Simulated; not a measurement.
Antifluorite Na₂Te, relaxed with r2SCAN: 3 runs, each a calculation of independent-particle optics. The symmetry is Fm-3m (No. 225, cubic); conventional cell a = 7.278 Å, 32.13 Å³ an atom. Around Te lie 8 Na at 3.15 Å; around Na lie 4 Te at 3.15 Å. No spin polarisation and no zero-point or thermal motion.

```
CELL_PARAMETERS angstrom
0.00000 3.63908 3.63908
3.63908 0.00000 3.63908
3.63908 3.63908 0.00000
ATOMIC_POSITIONS crystal
Te 0.00000 0.00000 0.00000
Na 0.25000 0.25000 0.25000
Na 0.75000 0.75000 0.75000
```

On meshes this coarse, single peaks can be features of the mesh. No local fields, no excitons; the zone sum runs over the cells of the mesh, and ε∞ includes the bands left out of the spectrum. Up to four peaks are listed, those above 15 % of the tallest and inside the complete range; the four can differ from row to row.

```tsv
functional	k mesh	broadening (eV)	scissors (eV)	range (eV)	direct gap on the mesh before scissors (eV)	ε∞ xx	ε∞ yy	ε∞ zz	complete up to (eV)	tallest peaks of mean ε₂ (eV)
PBE	6×6×6	0.1	0.00	0–14	2.09	4.84	4.84	4.84	14.0	4.20 5.40 5.95 6.45
r2SCAN	6×6×6	0.1	0.00	0–14	2.67	4.22	4.22	4.22	14.0	4.50 5.90 6.50 7.05
PBE	6×6×6	0.1	0.80 (to HSE06)	0–14	2.09	4.30	4.30	4.30	14.0	5.00 6.20 6.75 7.25
```

No spin-orbit coupling is included; it can move band edges with weight on the heavy atoms by tenths of an eV.

Timing: 3 timed runs behind this (inputs of 3 atoms) took 5.3 to 10 s of wall time each, on 4 threads of Arm Neoverse V2. Launch command: `dft run input.yaml --threads 4 --pin off --max-ram 3686MiB --backend cpu --events-out ev --progress --plain --runs-dir out`. The hosts were shared, and the program was a development build.
